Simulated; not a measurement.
Input

```yaml
crystal:
  lattice:
    - [-1.6553658411, 1.6553658411, 1.6553658411]
    - [1.6553658411, -1.6553658411, 1.6553658411]
    - [1.6553658411, 1.6553658411, -1.6553658411]
  atoms:
    - { symbol: Ag, position: [0.0, 0.0, 0.0] }
hamiltonian:
  xc: rpbe
  pseudopotentials:
    kind: paw
    paw:
      Ag: "pseudopotentials/Ag.paw"
basis:
  ecutwfc: 420
  fft_grid_basis: typed
kpoints:
  mp_grid: { grid: [15, 15, 15], shift: [0, 0, 0] }
magnetization:
  spin_polarized: false
scf:
  occupations: { method: fermi_dirac, width: 0.1 }
  lower_state_search: "off"
output:
  stress: true
```

Terminal output

```
Engine: dft, x86_64-unknown-linux-gnu
Pseudopotentials: kind: paw
Pseudopotential: Ag, paw, valence charge 19, recommended cutoff 420 eV (normal) 
Functional definition: RPBE
  parameter kappa = 0.804
  parameter beta = 0.06672455060314922
  exchange = rpbe_x(kappa = kappa, mu = beta*pi^2/3)
  correlation = pbe_c(beta = beta)
Crystal: 1 atoms, lattice volume = 18.144 Å³
Basis set: ecut = 420 eV, 369 PW (Γ)
Bands: 14, of which v1, the nominal top of the filled ones, is band 10 counted from 1 (9 counted from 0)
Symmetry: 48 space group operations
Space group: Im-3m (ITA 229), of the structure as read, at distance tolerance 2.6e-5 Å
k-points: 120 of 3375
Non-local potential: Ag, projectors of the file, l = 0: 3, l = 1: 2, l = 2: 2, l = 3: 1
PAW form: soft (Blöchl's): semilocal exchange-correlation on the pseudo side does not see the compensation charge
PAW frozen core: Ag, regenerated for the run's functional, and the local potential with it (the file was generated under x = pbe(κ = 0.804, μ = 0.2195149727645171), c = pbe(β = 0.06672455060314922))
PAW one-centre angular grid: Ag, 590 points (default); XC on 64 Gauss nodes
Initial density: superposition of atomic densities (neutral atoms: chi_scale 0, normalization atom), corrected by the library's trained network
Initial wavefunctions: pseudopotential atomic-orbital guess
Functional: x = rpbe, c = pbe(β = 0.06672455060314922)
SCF iter   1: F=—  HF=-7598.517052 eV  |F-HF|=—  |Δ(HF+E_count)|=         —  Δρ=4.95e-3  dr2=4.21e-3  ethr=1.77e-3  ⟨swp⟩=4.7  Hψ=8220  notcnv=0
SCF iter   2: F=—  HF=-7598.516190 eV  |F-HF|=—  |Δ(HF+E_count)|=   8.63e-4  Δρ=1.61e-3  dr2=3.81e-4  ethr=2.22e-5  ⟨swp⟩=1.2  Hψ=2715  notcnv=0
SCF iter   3: F=—  HF=-7598.516136 eV  |F-HF|=—  |Δ(HF+E_count)|=   5.42e-5  Δρ=6.55e-4  dr2=3.81e-5  ethr=2.00e-6  ⟨swp⟩=1.9  Hψ=2184  notcnv=0
SCF iter   4: F=—  HF=-7598.516121 eV  |F-HF|=—  |Δ(HF+E_count)|=   1.45e-5  Δρ=7.19e-5  dr2=4.11e-7  ethr=2.00e-7  ⟨swp⟩=2.5  Hψ=2768  notcnv=0
iter 5 did not close the SCF: its close was put off for the readings that it lacked (scf_convergence_deferred on its scf_iter line)
SCF iter   5: F=-7598.516122 eV  HF=-7598.516122 eV  |F-HF|=1.75e-8  |Δ(HF+E_count)|=   3.42e-7  Δρ=1.40e-5  dr2=2.79e-8  ethr=2.16e-9  ⟨swp⟩=2.4  Hψ=2641  notcnv=0
SCF iter   6: F=-7598.516122 eV  HF=-7598.516122 eV  |F-HF|=4.97e-10  |Δ(HF+E_count)|=   2.38e-8  Δρ=2.75e-6  dr2=6.80e-10  ethr=1.47e-10  ⟨swp⟩=2.0  Hψ=5389  notcnv=0
SCF 1 converged in 6 iterations: F = -7598.516122 eV  dr2 = 6.80e-10
SCF converged after 6 iterations
Free energy (F): -7598.516122 eV
Harris-Foulkes:  -7598.516122 eV  (|F-HF|=4.97e-10)
Internal energy: -7598.507077 eV  (E = F + TS)
E sigma→0 (E₀):  -7598.511600 eV
Entropy (-TS):   -0.009044 eV (-9.044 meV/atom)
Fermi energy:    16.186579 eV
--- Per-component energies (eV) ---
  E_band       = -254.399717
  E_kinetic    = 527.022250
  E_local      = -2290.457805  (includes V_loc(G=0)·N_el)
  E_nonlocal   = 79.200836
  E_hartree    = 1037.864378
  E_xc         = -184.896985
  E_vxc        = -234.490872  (∫ρ·V_xc dr)
  E_paw        = -3910.098548  (= ΣΔE_a)
  E_vpaw       = -411.402184  (= ΣTr[D̂ρ^β])
  E_aug_tail   = 0.000327  (compensation charges beyond the density's cutoff)
  E_ewald      = -2857.030896
  E_core_change = -0.110634  (= ΣΔE_core)
  E_smearing   = -0.009044  (= −TS)
  E_closure    = 0.000000  (closes the sum)
  Σ components = -7598.516122   (vs F -7598.516122, Δ=0.00e0)
--- Stress (GPa, compression-positive) ---
        2.974399       0.000000       0.000000
        0.000000       2.974399       0.000000
       -0.000000       0.000000       2.974399
  P = ⅓ Tr σ = 2.9744 GPa (29.744 kbar)
```

Timing: the RPBE equation of state behind this took 0.57 s on 2 threads of Intel Xeon 6975P-C (Granite Rapids). The host was shared with other jobs. The program was a development build.
